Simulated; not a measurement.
A decomposition energy, worked out: InGaP2

All numbers below come from DFT PBE, scalar-relativistic, plane waves, PAW. Settings: cutoff 420 eV, Γ-centred meshes spaced at most about 0.3 Å⁻¹ (2π included), Gaussian smearing. No spin polarisation.

The zero of energy is the elements' standard structures at the same level; no fitted shifts are applied. The references include black phosphorus.

These are static total energies at zero pressure. The reference form of P is held partly by dispersion forces, which this level lacks.

A trial structure of InGaP2 (reached from: In and Ga ordered on wurtzite sites; relaxed: space group P3m1 (No. 156), a = 4.041 Å, c = 6.681 Å) has a formation energy of -0.294 eV/atom. At its composition the lowest mixture among the elements and 6 reference phases computed alike (others may be missing) consists of these:

```tsv
phase	source	ΔE_f (eV/atom)
GaP (F-43m)	Materials Project	-0.432
InP (F-43m)	Materials Project	-0.245
```

Question: Write the balanced decomposition and find its energy per atom, per formula unit and per mole of formula units.

Answer: Balancing In, Ga and P gives InGaP2 → GaP + InP. The left side holds 4 atoms, and the products take 2/4 (GaP) and 2/4 (InP) of them. The mixture therefore lies at 2/4 × (-0.432) + 2/4 × (-0.245) = -0.339 eV/atom. The reaction energy is -0.339 − (-0.294) = -0.045 eV/atom. Times 4 atoms that is -0.180 eV per InGaP2, and times 96.485 it is -17 kJ per mole of InGaP2. Decomposition is downhill, so the trial structure is unstable against this mixture.
